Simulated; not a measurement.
Level of theory: DFT PBE, scalar-relativistic, plane waves, PAW. All cells share a 420 eV cutoff and Γ-centred k meshes spaced at most about 0.3 Å⁻¹ (about 0.25 or finer for metals, 2π included). No spin polarisation.

The zero of energy is the elements' standard structures at the same level (N₂ as a molecule); no fitted shifts are applied.

Temperature and zero-point effects are left out. Only the structures computed here compete, so a lower one can exist. Spin–orbit coupling, which can matter for Hf, is left out.

A search for Hf4N gave 9 distinct relaxed structures. Coordination counts Hf atoms around N (those within 1.25 times the shortest such distance or 1.15 times the sum of covalent radii, 1.27 where that leaves under three). Cells relaxed within their symmetry can be saddle points.

Q: Which structure of Hf4N came out lowest?

A: The one with space group Cmce (No. 64), reached from: a cell proposed by chemical analogy. It has a = 6.416 Å, b = 11.280 Å, c = 5.159 Å, 18.7 Å³/atom, no gap on the mesh. Hf on a site of symmetry m is surrounded by 1 N at 2.24 Å and 12 Hf at 3.16–3.32 Å; around Hf on a site of symmetry 2 lie 2 N at 2.23 Å and 12 Hf at 3.10–3.32 Å; N is surrounded by 6 Hf at 2.23–2.24 Å. Its energy over the elements is −0.74 eV/atom. It lies below the elements, which doesn't yet make it stable against other compounds or structures. An observed structure of this formula, if there is one, may be missing.

```
CELL_PARAMETERS angstrom
3.20809 -5.64021 0.00000
3.20809 5.64021 0.00000
0.00000 0.00000 5.15902
ATOMIC_POSITIONS crystal
Hf 0.83385 0.16615 0.76093
Hf 0.16615 0.83385 0.23907
Hf 0.33385 0.66615 0.73907
Hf 0.66615 0.33385 0.26093
Hf 0.67353 0.82647 0.25000
Hf 0.17353 0.32647 0.25000
Hf 0.82647 0.67353 0.75000
Hf 0.32647 0.17353 0.75000
N 0.00000 0.00000 0.00000
N 0.50000 0.50000 0.50000
```

Q: How much higher is the P2/m structure with 18.7 Å³/atom and coordination N 6 (reached from: a cell proposed by chemical analogy)?

A: 9 meV/atom. It has no gap on its mesh.

Q: How much higher is the Im-3m structure with 18.8 Å³/atom and coordination N 8 (reached from: Hg4Pt type (Im-3m))?

A: 1.02 eV/atom. It has no gap on its mesh.

Some structure types and database cells were kept out of the candidates from the start, so a known form may be missing.
